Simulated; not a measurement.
The calculation used an electronic-structure code, DFT PBE, scalar-relativistic, plane waves, PAW. All cells share a 420 eV cutoff and Γ-centred k meshes spaced at most about 0.3 Å⁻¹ (about 0.25 or finer for metals, 2π included). No spin polarisation.

Each guess is relaxed in cell and atoms at zero pressure, on a coarse mesh first where it starts far from rest and then on a converged one. The steps can't lower the symmetry of the start, but it can rise. Energies are static (0 K, no zero-point motion).

Two unrelaxed guesses for Li2Hf2O:

A.

```yaml
crystal:
  lattice:
    - [-1.80043, 1.80043, 5.25076]
    - [1.80043, -1.80043, 5.25076]
    - [1.80043, 1.80043, -5.25076]
  atoms:
    - { symbol: Li, position: [0.34376, 0.34376, 0.00000] }
    - { symbol: Li, position: [0.65624, 0.65624, 0.00000] }
    - { symbol: Hf, position: [0.75000, 0.25000, 0.50000] }
    - { symbol: Hf, position: [0.25000, 0.75000, 0.50000] }
    - { symbol: O, position: [0.00000, 0.00000, 0.00000] }
```

B.

```yaml
crystal:
  lattice:
    - [-1.88232, 1.88232, 4.86469]
    - [1.88232, -1.88232, 4.86469]
    - [1.88232, 1.88232, -4.86469]
  atoms:
    - { symbol: Li, position: [0.75000, 0.25000, 0.50000] }
    - { symbol: Li, position: [0.25000, 0.75000, 0.50000] }
    - { symbol: Hf, position: [0.37729, 0.37729, 0.00000] }
    - { symbol: Hf, position: [0.62271, 0.62271, 0.00000] }
    - { symbol: O, position: [0.00000, 0.00000, 0.00000] }
```

Problem. Where do they end, and which end is lower?

Solution. B ends lower, by 0.74 eV/atom. A: I4/mmm at 13.6 Å³/atom → I4/mmm at 20.5 Å³/atom; B: I4/mmm at 13.8 Å³/atom → I4/mmm at 14.6 Å³/atom. Counting Hf or Li atoms around O (for each partner element, those within 1.25 times its shortest distance or 1.15 times the sum of covalent radii, where it is the nearest in units of that sum or under 1.3; the shortest distance is added where it is long for a bond), the end of A has O 8 from 2.9 Å and the end of B has O 8. End of A. Conventional cell: a = 3.763 Å, c = 14.506 Å. Around Li lie 1 Li at 2.17 Å, 4 O at 2.87 Å and 4 Hf at 3.16 Å; Hf has 4 Hf at 2.66 Å, 4 Li at 3.16 Å and 4 Hf at 3.76 Å; O has 8 Li at 2.87 Å (long contacts). End of B. Conventional cell: a = 3.025 Å, c = 15.944 Å. Around Li lie 4 Li at 2.14 Å and 4 Hf at 2.97 Å; Hf is surrounded by 4 O at 2.57 Å, 5 Hf at 2.86–3.02 Å and 4 Li at 2.97 Å; O has 8 Hf at 2.57 Å and 4 O at 3.02 Å.

Ends held by symmetry can be saddle points. Neither end is the lowest form computed: that has space group Cmmm (No. 65) and lies 0.62 eV/atom below the better end. Spin–orbit coupling, which can matter for Hf, is left out. Some structure types and database cells were kept out of the candidates from the start, so a known form may be missing.
